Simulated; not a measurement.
## Energy ranking of Be₂ZnSe₃ structures

These are results of an electronic-structure code, DFT PBE, scalar-relativistic, plane waves, PAW, not measurements. All cells share a 420 eV cutoff and Γ-centred k meshes spaced at most about 0.3 Å⁻¹ (about 0.25 or finer for metals, 2π included). No spin polarisation.

The zero of energy is the elements' standard structures at the same level; no fitted shifts are applied.

These are static total energies at zero pressure. Larger cells and other orderings weren't all tried, so the list isn't exhaustive. No dispersion correction is applied, so the spacing and binding between layers, chains or molecules are poorly described (P-4m2), and this can change margins and order among such cells. Kohn–Sham gaps at this level usually fall short of measured ones. The zero gap of P-4m2, P6_3/mmc, Cmmm, P6mm, P4/mmm may come from the functional, which often closes small gaps. The reference form of Se is held partly by dispersion forces, which this level lacks.

Invented guesses were relaxed alike, and ends that match in structure were merged. ΔE counts from the first row. Coordination counts Se atoms around Be and Zn (those within 1.25 times the shortest such distance or 1.15 times the sum of covalent radii; a plus sign parts nearer from farther groups; the shortest distance is added where it is long for a bond). The ends were matched against large subsets of the Crystallography Open Database and the Materials Project, so a missing match doesn't prove that a structure is unreported.

| # | reached from | type and space group | atoms | Å³/atom | coordination | ΔE (meV/atom) | gap on mesh (eV) | in databases |
| --- | --- | --- | --- | --- | --- | --- | --- | --- |
| 1 | a relaxed cell, shaken at random and relaxed again | P1 (No. 1) | 12 | 20.1 | Be 4, Zn 4 | 0 | 0.91 | no match |
| 2 | Ti2CuSb3 type (P-4m2) | P-4m2 (No. 115) | 6 | 24.0 | Be 1+4, Zn 4 | 315 | 0.00 | no match |
| 3 | Ti3SnC2 type (P6_3/mmc) | P6_3/mmc (No. 194) | 12 | 16.5 | Be 6, Zn 6 | 335 | 0.00 | no match |
| 4 | LaAl2Cu3 type (Cmmm) | Cmmm (No. 65) | 6 | 19.4 | Be 4, Zn 2 | 597 | 0.00 | no match |
| 5 | NaSn2Pd3 type (P6mm) | P6mm (No. 183) | 6 | 22.0 | Be 3, Zn 6 from 3.6 Å | 659 | 0.00 | no match |
| 6 | LuB2Os3 type (P6/mmm) | P6/mmm (No. 191) | 6 | 19.7 | Be 6, Zn 12 from 3.8 Å | 775 | 0.00 | no match |
| 7 | random cell | P4/mmm (No. 123) | 6 | 26.6 | Be 2, Zn 4+2 from 3.2 Å | 1099 | 0.00 | no match |
| 8 | random cell | P6/mmm (No. 191) | 6 | 28.4 | Be 6 from 2.9 Å, Zn 12 from 4.3 Å | 1300 | 0.00 | no match |

The lowest: Space group P1 (No. 1), triclinic, a = 3.679 Å, b = 6.439 Å, c = 10.301 Å, α = 85.2°, β = 87.1°, γ = 82.4°. Be on its first site has 4 Se at 2.20–2.28 Å; around Be on its second site lie 4 Se at 2.23–2.34 Å; Be on its third site has 4 Se at 2.22–2.35 Å; Zn on its first site has 4 Se at 2.41–2.62 Å; Se on its first site is surrounded by 3 Be at 2.27–2.28 Å and 1 Zn at 2.49 Å; 7 more sites not described. Its energy over the elements is −0.560 eV/atom. Whether it is stable depends on the other phases of the system, which aren't compared here. An observed structure of this formula, if there is one, may be missing.

```cif
data_structure
_symmetry_space_group_name_H-M 'P 1'
_symmetry_Int_Tables_number 1
_cell_length_a 3.6787
_cell_length_b 6.4391
_cell_length_c 10.3006
_cell_angle_alpha 85.204
_cell_angle_beta 87.051
_cell_angle_gamma 82.372
_cell_volume 240.79
loop_
_atom_site_label
_atom_site_type_symbol
_atom_site_fract_x
_atom_site_fract_y
_atom_site_fract_z
_atom_site_occupancy
Be1 Be 0.28642 0.33518 0.93947 1
Be2 Be 0.26333 0.06298 0.58338 1
Be3 Be 0.66619 0.16709 0.27917 1
Be4 Be 0.67887 0.84402 0.79425 1
Zn1 Zn 0.05982 0.64253 0.39675 1
Zn2 Zn 0.06321 0.88285 0.07700 1
Se1 Se 0.78772 0.25807 0.06416 1
Se2 Se 0.82783 0.84750 0.57805 1
Se3 Se 0.14543 0.26550 0.38882 1
Se4 Se 0.20240 0.68909 0.88870 1
Se5 Se 0.55224 0.82317 0.25070 1
Se6 Se 0.46654 0.18201 0.75955 1
```

The second: Space group P-4m2 (No. 115), tetragonal, a = 3.470 Å, c = 11.954 Å. Around Be lie 1 Se at 2.20 Å and 4 Se at 2.52 Å; Zn is surrounded by 4 Se at 2.45 Å; Se on a site of symmetry 2mm has 1 Be at 2.20 Å and 4 Be at 2.52 Å; around Se on a site of symmetry -4m2 lie 4 Zn at 2.45 Å. Counting Se atoms around Be and Zn, the first has Be 4, Zn 4 and the second has Be 1+4, Zn 4. Shaken at random and relaxed again, row 4 falls into row 1, 0.60 eV/atom lower, so it is a saddle point or a shallow minimum. Cells without such a test can be saddle points. Some structure types and database cells were kept out of the candidates from the start, so a known form may be missing.
